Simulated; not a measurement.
**ZnCd3S4: balancing the decomposition**

Method: DFT PBE, scalar-relativistic, plane waves, PAW. All cells share a 420 eV cutoff and Γ-centred k meshes spaced at most about 0.3 Å⁻¹ (2π included). No spin polarisation.

Energies over the elements count from the elements' standard structures at the same level, with no fitted energy shifts.

Temperature and zero-point effects are left out. The reference form of S is held partly by dispersion forces, which this level lacks.

A trial structure of ZnCd3S4 (reached from: Zn/Cd ordered on a cell of ZnS; relaxed: space group P3m1 (No. 156), a = 4.099 Å, c = 13.489 Å) has a formation energy of -0.676 eV/atom. At its composition the lowest mixture among the elements and 10 reference phases computed alike (others may be missing) consists of these:

| phase | source | ΔE_f (eV/atom) |
| --- | --- | --- |
| CdS (P6_3mc) | COD | -0.660 |
| ZnS (F-43m) | COD | -0.822 |

Q: Write the balanced decomposition and find its energy per atom, per formula unit and per mole of formula units.

A: Balancing Zn, Cd and S gives ZnCd3S4 → 3 CdS + ZnS. The left side holds 8 atoms, and the products take 6/8 (CdS) and 2/8 (ZnS) of them. The mixture therefore lies at 6/8 × (-0.660) + 2/8 × (-0.822) = -0.701 eV/atom. The reaction energy is -0.701 − (-0.676) = -0.025 eV/atom. Times 8 atoms that is -0.200 eV per ZnCd3S4, and times 96.485 it is -19 kJ per mole of ZnCd3S4. Decomposition is downhill, so the trial structure is unstable against this mixture. A margin this small is within the errors of the functional.
